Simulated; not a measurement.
## Structure search for SnBi5O2

These are results of an electronic-structure code, DFT PBE, scalar-relativistic, plane waves, PAW, not measurements. All cells share a 420 eV cutoff and Γ-centred k meshes spaced at most about 0.3 Å⁻¹ (about 0.25 or finer for metals, 2π included). No spin polarisation.

The zero of energy is the elements' standard structures at the same level (O₂ as a molecule); no fitted shifts are applied. The references include grey tin.

Temperature and zero-point effects are left out. Only the structures computed here compete, so a lower one can exist. The k mesh leaves some 4 meV/atom of noise in the energy of each metallic cell. Spin–orbit coupling, which can matter for Bi, is left out. In C2/m, P4mm at 26.1 Å³/atom, P-3m1 at 25.6 Å³/atom, P4mm at 25.1 Å³/atom, R-3m and others an odd number of electrons in the primitive cell allows no gap without spin; a larger cell or a magnetic state could open one.

Invented guesses were relaxed alike, and ends that match in structure were merged. ΔE counts from the first row. Coordination counts Bi or Sn atoms around O (for each partner element, those within 1.25 times its shortest distance or 1.15 times the sum of covalent radii, where it is the nearest in units of that sum or under 1.3; a plus sign parts groups by distance over the sum of covalent radii). The ends were matched against large subsets of the Crystallography Open Database and the Materials Project, so a missing match doesn't prove that a structure is unreported.

```csv
#,reached from,type and space group,atoms,Å³/atom,coordination,ΔE (meV/atom),gap on mesh (eV),in databases
1,"a relaxed cell, shaken at random and relaxed again",C2/m (No. 12),8,26.6,O 3,0,0.00,no match
2,a cell proposed by chemical analogy,P4mm (No. 99),8,26.1,O 4,34,0.00,no match
3,a cell proposed by chemical analogy,P-3m1 (No. 164),8,25.6,O 3,94,0.00,no match
4,a cell proposed by chemical analogy,P4mm (No. 99),8,25.1,O 4,103,0.00,no match
5,random cell,R-3m (No. 166),8,27.3,O 4,349,0.00,no match
6,random cell,P6mm (No. 183),8,27.6,O 2,371,0.00,no match
7,random cell,P6mm (No. 183),8,31.1,O 1+3,389,0.00,no match
8,random cell,P6/mmm (No. 191),8,26.4,O 2,392,0.00,no match
9,random cell,P-3m1 (No. 164),8,30.7,O 4,393,0.00,no match
10,random cell,P6/mmm (No. 191),8,26.1,O 2,440,0.00,no match
```

The lowest: Space group C2/m (No. 12), monoclinic, a = 5.843 Å, b = 3.373 Å, c = 21.690 Å, β = 95.4°. Sn has 6 O at 2.18 Å and 6 Sn at 3.37 Å; around Bi on a site of symmetry m lie 1 Bi at 3.16 Å, 1 O at 3.28 Å and 6 Bi at 3.37 Å; around Bi on a second site of symmetry m lie 1 Bi at 3.16 Å and 7 Bi at 3.37–3.38 Å; Bi on a site of symmetry 2/m has 8 Bi at 3.37–3.38 Å; around O lie 3 Sn at 2.18 Å, 3 O at 2.76 Å and 1 Bi at 3.28 Å. Its energy over the elements is −0.47 eV/atom. Whether it is stable depends on the other phases of the system, which aren't compared here. An observed structure of this formula, if there is one, may be missing.

```
Sn Bi O
1.0
     2.92149   -1.68674    0.00000
     2.92149    1.68674    0.00000
    -2.05135    0.00000   21.59276
Sn Bi O
1 5 2
Direct
  0.50000 0.50000 0.50000
  0.10452 0.10452 0.30263
  0.89548 0.89548 0.69737
  0.05331 0.05331 0.15651
  0.00000 0.00000 0.00000
  0.94669 0.94669 0.84349
  0.15077 0.15077 0.45470
  0.84923 0.84923 0.54530
```

The second: Space group P4mm (No. 99), tetragonal, a = 3.922 Å, c = 13.582 Å. Sn is surrounded by 4 O at 2.30 Å, 8 Bi at 3.70–3.91 Å and 4 Sn at 3.92 Å; Bi on its first site is surrounded by 4 O at 2.33 Å, 4 Bi at 3.66 Å, 4 Sn at 3.70 Å and 5 Bi at 3.92–4.14 Å; around Bi on its second site lie 4 Bi at 3.28 Å and 4 Bi at 3.66 Å; O is surrounded by 2 Sn at 2.30 Å, 2 Bi at 2.33 Å and 4 O at 2.77 Å; 3 more sites not described. Counting Bi or Sn atoms around O, the first has O 3 and the second has O 4. Cells relaxed within their symmetry can be saddle points.

```
Sn Bi O
1.0
     3.92238    0.00000    0.00000
     0.00000    3.92238    0.00000
     0.00000    0.00000   13.58247
Sn Bi O
1 5 2
Direct
  0.00000 0.00000 0.08628
  0.50000 0.50000 0.90552
  0.00000 0.00000 0.72923
  0.00000 0.00000 0.41353
  0.50000 0.50000 0.60063
  0.50000 0.50000 0.28903
  0.00000 0.50000 0.99789
  0.50000 0.00000 0.99789
```

Some types were kept out of the candidates beforehand, so the set may lack a known form.
